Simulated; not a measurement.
## BeZn3Te4 (P-43m) at 2 levels of theory

One geometry, relaxed with PBE; plane waves with PAW potentials, scalar-relativistic. No spin polarisation. Gaps are the least over mesh and band path; pressure is positive in compression.

```
Be Zn Te
1.0
     6.04827    0.00000    0.00000
     0.00000    6.04827    0.00000
     0.00000    0.00000    6.04827
Be Zn Te
1 3 4
Direct
  0.50000 0.50000 0.50000
  0.00000 0.00000 0.50000
  0.00000 0.50000 0.00000
  0.50000 0.00000 0.00000
  0.26230 0.26230 0.26230
  0.26230 0.73770 0.73770
  0.73770 0.26230 0.73770
  0.73770 0.73770 0.26230
```

```
level  cutoff (eV)  k mesh  gap (eV)  pressure (GPa)
  PBE          420   6×6×6      1.62             0.0
```

Q: What comes out on the same cell with r2SCAN?

A:
```csv
level,cutoff (eV),k mesh,gap (eV),pressure (GPa)
r2SCAN,500,6×6×6,2.18,-1.2
```

Spin-orbit coupling matters for the bands of heavy elements and is left out.

It was reached by relaxing an invented guess, and it needn't be the stable form of this composition.

Wall times with 8 atoms in the input, where recorded: PBE cell relaxation, 1.8 min; PBE single point, 7 min; r2SCAN single point, 9.8 min. They ran on one thread of Intel Xeon at 2.5 GHz (Skylake/Cascade Lake). Each time covers all that its run computed. The hosts were shared, and the program was a development build.
